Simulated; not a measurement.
# Which arrangement of a defect in fluorite SrCl2 is lowest?

Calculated with an electronic-structure code (density functional theory, PAW, plane waves); no spin–orbit coupling unless a column names it. Supercell Cl64Sr32, charge 0, a = 13.816 Å, b = 13.816 Å, c = 13.816 Å, α = 90.00°, β = 90.00°, γ = 90.00°, the single k point (¼, ¼, ¼) without its symmetry partners. All starts hold the same atoms, so total energies compare directly. Each was relaxed with PBEsol in a fixed cell; other functionals are single points on PBEsol atoms.

Starts (places in fractions of the cell):
- start 1: Sr started on a Cl site and Cl started on a Sr site, 8.97 Å apart on the ideal sites at (0.375, 0.625, 0.625; 0.000, 0.000, 0.000)
- start 2: Sr started on a Cl site and Cl started on a Sr site, 2.99 Å apart on the ideal sites at (0.375, 0.625, 0.625; 0.500, 0.500, 0.500)
- start 3: Sr started on a Cl site and Cl started on a Sr site, 5.73 Å apart on the ideal sites at (0.375, 0.625, 0.625; 0.000, 0.500, 0.500)

Which start is likely to end lowest, and by about how much?

PBEsol: start 2, by 3.03 eV over the next; r²SCAN: start 2, by 3.47 eV over the next; HSE06: start 2, by 3.37 eV over the next.

| start | PBEsol energy above the lowest (eV) | r²SCAN energy above the lowest (eV) | HSE06 energy above the lowest (eV) | moment (μB; PBEsol, HSE06) | nearest atoms at the end (Å) |
| --- | --- | --- | --- | --- | --- |
| start 1 | 3.85 | 4.40 | 4.26 | 0 (no spin) | Cl 2.78, Cl 2.90, Cl 2.90, Cl 2.90 |
| start 2 | 0.00 | 0.00 | 0.00 | 0 (no spin) | Cl 2.77, Cl 2.93, Cl 2.93, Cl 2.93 |
| start 3 | 3.03 | 3.47 | 3.37 | 0 (no spin) | Cl 2.74, Cl 2.76, Cl 2.83, Cl 2.83 |

The functionals agree on the lowest. By HSE06 the Boltzmann weight of the second against the lowest is about 1e-17 at 1000 K, before site counts and vibrations. These cells hold the atoms of the perfect crystal, which lies lower still; ends that have partly healed gain by that. In start 1, start 2, start 3 an atom moved over 1.2 Å, so the end is another structure than the start's name says.

Nearest atoms count from the first placed atom, else from the first vacant site. Each end is a point of small forces, not tested as a minimum, and a lower structure may exist that no start reached.

Cost: 9 timed runs behind this (inputs of 96 atoms) needed 14 to 94 s of wall time each (median 62 s), on one NVIDIA GB300 GPU, with 8 threads of Arm Neoverse V2. For example: r2SCAN single point (3 runs), 14 to 16 s each; PBEsol relaxation (2 runs), 62 s each; HSE06 single point (3 runs), 86 to 94 s each. Launch command: `dft run in.yaml --threads 8 --pin off --max-ram 118750MiB --runs-dir r --events-out ev --progress --plain --backend cuda --devices 0,`. Each time covers all that its run computed. The hosts were shared, and the program was a development build.
